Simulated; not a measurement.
# Trial structures of Zr3AlN4: starts and ends

Method: DFT PBE, scalar-relativistic, plane waves, PAW. All cells share a 420 eV cutoff and Γ-centred k meshes spaced at most about 0.3 Å⁻¹ (about 0.25 or finer for metals, 2π included). No spin polarisation in the final relaxations.

Each guess was relaxed in cell and atoms at zero pressure, within the symmetry of its start. Temperature and zero-point effects are left out. Coordination counts N atoms around Al and Zr (those within 1.25 times the shortest such distance or 1.15 times the sum of covalent radii; a plus sign parts nearer from farther groups; the shortest distance is added where it is long for a bond). For orderings, «n of Z unlike» gives the unlike atoms among the Z nearest shared sites at the start, averaged over those sites.

| guess | made from | start group | V start (Å³/atom) | end group | V end (Å³/atom) | coordination at the end | gap on mesh (eV) | E over the lowest end (meV/atom) |
| --- | --- | --- | --- | --- | --- | --- | --- | --- |
| 1 | Zr/Al on rock salt sites, 6.0 of 12 unlike | I4/mmm | 13.4 | I4/mmm | 11.5 | Zr 6, Al 2+4 | 0 | 0 |
| 2 | Zr/Al on rock salt sites, 6.0 of 12 unlike | Pm-3m | 13.4 | ? | ? | ? | ? | ? |
| 3 | Zr/Al ordered on a cell of ZrN | P-6m2 | 13.4 | P-6m2 | 11.4 | Zr 6, Al 6 | 0 | 110 |
| 4 | Zr/Al on zinc blende sites, 4.0 of 12 unlike | P-4m2 | 13.4 | P-4m2 | 14.2 | Zr 4, Al 4 | 0 | 208 |
| 5 | Zr/Al on zinc blende sites, 6.0 of 12 unlike | P-43m | 13.4 | P-43m | 14.2 | Zr 4, Al 4 | 0 | 250 |

Guess 2 as it starts:

```yaml
crystal:
  lattice:
    - [4.75482, 0.00000, 0.00000]
    - [0.00000, 4.75482, 0.00000]
    - [0.00000, 0.00000, 4.75482]
  atoms:
    - { symbol: Zr, position: [0.50000, 0.00000, 0.50000] }
    - { symbol: Zr, position: [0.00000, 0.50000, 0.50000] }
    - { symbol: Zr, position: [0.50000, 0.50000, 0.00000] }
    - { symbol: Al, position: [0.00000, 0.00000, 0.00000] }
    - { symbol: N, position: [0.50000, 0.50000, 0.50000] }
    - { symbol: N, position: [0.00000, 0.50000, 0.00000] }
    - { symbol: N, position: [0.50000, 0.00000, 0.00000] }
    - { symbol: N, position: [0.00000, 0.00000, 0.50000] }
```

Question: Fill in the missing row: what does this guess relax into, and where does it rank?

Answer: It ends in Zr and Al ordered on rock salt sites, space group Pm-3m (No. 221), with a = 4.535 Å, 11.7 Å³/atom and no gap. It lies 71 meV/atom over the lowest end, above guess 1 and below guess 3. Counting N atoms around Al and Zr, this end has Zr 6, Al 6 from 2.3 Å and the lowest (guess 1) has Zr 6, Al 2+4.

```
Zr Al N
1.0
     4.53495    0.00000    0.00000
     0.00000    4.53495    0.00000
     0.00000    0.00000    4.53495
Zr Al N
3 1 4
Direct
  0.50000 0.00000 0.50000
  0.00000 0.50000 0.50000
  0.50000 0.50000 0.00000
  0.00000 0.00000 0.00000
  0.50000 0.50000 0.50000
  0.00000 0.50000 0.00000
  0.50000 0.00000 0.00000
  0.00000 0.00000 0.50000
```

Energies over the elements count from the elements' standard structures at the same level (N₂ as a molecule), with no fitted energy shifts.

Question: Is the lowest end bound against the elements?

Answer: Yes: its formation energy is −1.44 eV/atom. Whether it is stable depends on the other phases of the system, which aren't compared here.

Cells relaxed within their symmetry can be saddle points. A lower structure may well exist outside this small set. Some types were kept out of the candidates beforehand, so the set may lack a known form.

Cost: 5 of the runs behind this (PBE cell relaxation; inputs of 8 atoms) needed 33 s to 3 min of wall time each (median 84 s), on one thread of Arm Neoverse V1. Launch command: `dft run input.yaml --threads 1 --pin off --max-ram 2560MiB --backend cpu --events-out ev --progress --plain --runs-dir out`. The hosts were shared with other jobs. The program was a development build.
